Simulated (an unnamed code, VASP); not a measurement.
## ZrN in VASP and in the unnamed code

Contents of INCAR:

```
PREC = Accurate
ENCUT = 520
EDIFF = 1E-7
ISMEAR = -1
SIGMA = 0.05
LREAL = F
LASPH = T
NELM = 80
ALGO = Normal
ISIF = 2
LWAVE = F
LCHARG = F
GGA = PE
NBANDS = 16
```

KPOINTS

```
regular mesh
0
Gamma
  10 10 9
```

Contents of POSCAR:

```
ZrN
1.0
    3.1366400000      0.0000000000      0.0000000000
   -1.5683200000      2.7164100000      0.0000000000
    0.0000000000      0.0000000000      2.9186900000
Zr N
1 1
Direct
    0.6666700000      0.3333300000      0.0000000000
    0.3333300000      0.6666700000      0.5000000000
```

input.yaml

```yaml
crystal:
  lattice:
    - [3.13664, 0.0, 0.0]
    - [-1.56832, 2.71641, 0.0]
    - [0.0, 0.0, 2.91869]
  atoms:
    - { symbol: Zr, position: [0.66667, 0.33333, 0.0] }
    - { symbol: "N", position: [0.33333, 0.66667, 0.5] }
hamiltonian:
  xc: pbe
  pseudopotentials: { kind: paw }
kpoints:
  mp_grid: { grid: [10, 10, 9] }
scf:
  occupations: { method: fermi_dirac, width: 0.05 }
output:
  forces: true
  stress: true
  eigenvalues: true
```

The cell was built by a generator and needn't be a form met in nature.

Alike in both runs: task single point; functional PBE; k mesh 10 × 10 × 9; occupations fermi-dirac, width 0.05 eV; no spin polarisation.

```csv
,VASP,unnamed code
version,VASP 6.6.1,unnamed code
potentials or method,"VASP PAW PBE potentials, release 64 (Zr_sv, N)",unnamed-code PAW
plane-wave cutoff (eV),520,420
valence electrons in the cell,17,17
```

VASP gave:

| Item | Value |
| --- | --- |
| gap on the k mesh at the Fermi level (eV) | none |
| pressure (GPa) | 0.3 |
| largest component of the traceless stress (GPa) | 0.42 |

Which values does the unnamed code return?

gap on the k mesh at the Fermi level (eV): none; pressure (GPa): 0.1; largest component of the traceless stress (GPa): 0.46.

A gap of «none» marks a metal or a gap that the smearing closes. With one functional, cell and mesh, what is left measures potentials, basis and numerics.

Caveats: the pressure holds a Pulay correction of +0.4 GPa for the finite cutoff (unnamed code).

Run times:

- unnamed code: 1.4 s of wall time on 1 thread of an Intel Xeon at 2.3 GHz, started by `dft run input.yaml --threads 1 --pin off --max-ram 3584MiB --backend cpu --events-out ev --progress --plain --runs-dir out`.

Each run was timed once on a shared host, so it is rough. A time includes anything else that the run computed. The unnamed code was a development build.
